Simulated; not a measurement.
# N started on an O site in rocksalt SrO, 64 atoms, charge 0

All numbers come from an electronic-structure code (PAW, plane waves, no spin–orbit coupling) at the single k point (¼, ¼, ¼) without its symmetry partners. The atoms were relaxed with PBEsol in a fixed cell; other functionals are single points on those atoms unless said otherwise. The valence top and gap of the host come from its small cell on a dense mesh, with the band extrema sought between the mesh points, lined up by the mean potential, PBEsol gap 3.20 eV, HSE06 gap 4.79 eV.

Cell: a = 10.245 Å, b = 10.245 Å, c = 10.245 Å, α = 90.00°, β = 90.00°, γ = 90.00°.

Nearest atoms after relaxation, from the placed atom (for vacancies from the middle of the vacant sites): Sr at 2.59 Å, Sr at 2.59 Å, Sr at 2.59 Å, Sr at 2.60 Å, Sr at 2.61 Å, Sr at 2.61 Å.

Chemical potentials μ are those of reference phases of the elements at zero temperature by the same functional (the usual solids, diamond for C, grey Sn, and the molecules H2, N2, O2, F2, Cl2, Br2 and S8).

| functional | E(defect) − E(host) − Σ nμ + q·E_VBM (eV) | monopole (eV) | alignment (eV) | formation energy at E_F = VBM (eV) | moment (μB) | wall time, shared host |
| --- | --- | --- | --- | --- | --- | --- |
| PBEsol | 5.67 | 0.00 | 0.00 | 5.67 | 1.0 | 14 s on NVIDIA GB300 (relaxation) |

Q: Estimate the formation energy and moment that HSE06 gives on these atoms.

A: 5.66 eV at E_F = VBM, moment 1.0 μB.

HSE06 one-electron levels near the gap (the ten most localised at most), from the host's valence top:

```tsv
level (eV)	spin	filling	atoms sharing it	element of the atom with most weight
-0.30	up	1.00	20.8	spread
-0.25	up	1.00	20.3	spread
-0.25	up	1.00	20.9	spread
-0.24	down	1.00	21.1	spread
-0.23	down	1.00	20.6	spread
0.34	up	1.00	2.0	N
0.36	up	1.00	2.1	N
0.76	down	1.00	1.8	N
0.78	down	1.00	1.9	N
3.19	down	0.00	1.9	N
```

PBEsol tends to spread a hole over several anions where a hybrid would trap it on one, and single points on PBEsol atoms lack that distortion.

All elements are taken at their own reference at once; growth conditions shift these energies, within the limits that competing phases set.

One k point and a cell of this size can leave errors of several tenths of an eV in such numbers.
